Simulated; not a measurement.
# Structure relaxation of CaBr2

Level of theory: DFT PBE, scalar-relativistic, plane waves, PAW. Cutoff 420 eV, Γ-centred k mesh, Gaussian smearing, no spin polarisation in the final step.

The start puts CaBr2 on the cubic Laves (C15) structure type (Fd-3m, No. 227), with Ca in place of Mg, Br in place of Cu, at a guessed volume.

```yaml
crystal:
  lattice:
    - [0.00000, 4.65479, 4.65479]
    - [4.65479, 0.00000, 4.65479]
    - [4.65479, 4.65479, 0.00000]
  atoms:
    - { symbol: Ca, position: [0.00000, 0.00000, 0.00000] }
    - { symbol: Ca, position: [0.25000, 0.25000, 0.25000] }
    - { symbol: Br, position: [0.62500, 0.62500, 0.62500] }
    - { symbol: Br, position: [0.12500, 0.62500, 0.62500] }
    - { symbol: Br, position: [0.62500, 0.62500, 0.12500] }
    - { symbol: Br, position: [0.62500, 0.12500, 0.62500] }
```

Cell and atoms relax at zero pressure; the relaxation can't lower the symmetry of the start.

Formation energies are uncorrected and refer to the elements' standard structures at the same level.

Q: Which crystal results?

A: It keeps Fd-3m (No. 227). The result has the cubic Laves (C15) structure. Conventional cell: a = 9.212 Å. Ca has 12 Br at 3.82 Å and 4 Ca at 3.99 Å; Br is coordinated by 6 Br at 3.26 Å and 6 Ca at 3.82 Å.

Space group Fd-3m:1 (No. 227). a = 9.212 Å, b = 9.212 Å, c = 9.212 Å, α = 90.00°, β = 90.00°, γ = 90.00°
```
atom site symmetry x y z
  Ca    8a      -43m  0.5000  0.0000  0.5000
  Br   16d      .-3m  0.1250  0.6250  0.1250
```

Q: What are its volume, energy, density and gap?

A: The volume per atom is 32.57 Å³, the density is 3.40 g/cm³ and the energy over the elements is -0.51 eV/atom. The gap on the 8×8×8 mesh is 0 eV (a metal).

The final run used a 8×8×8 mesh on its 6-atom cell and 0.10 eV smearing. The k mesh leaves about 4 meV/atom of noise in metals. A structure relaxed within its symmetry needn't be a true minimum. The steps took about 30 core-seconds in all.

Cost: 2 runs of about 0.55 core-minutes in all, on Arm Neoverse V2 (shared hosts).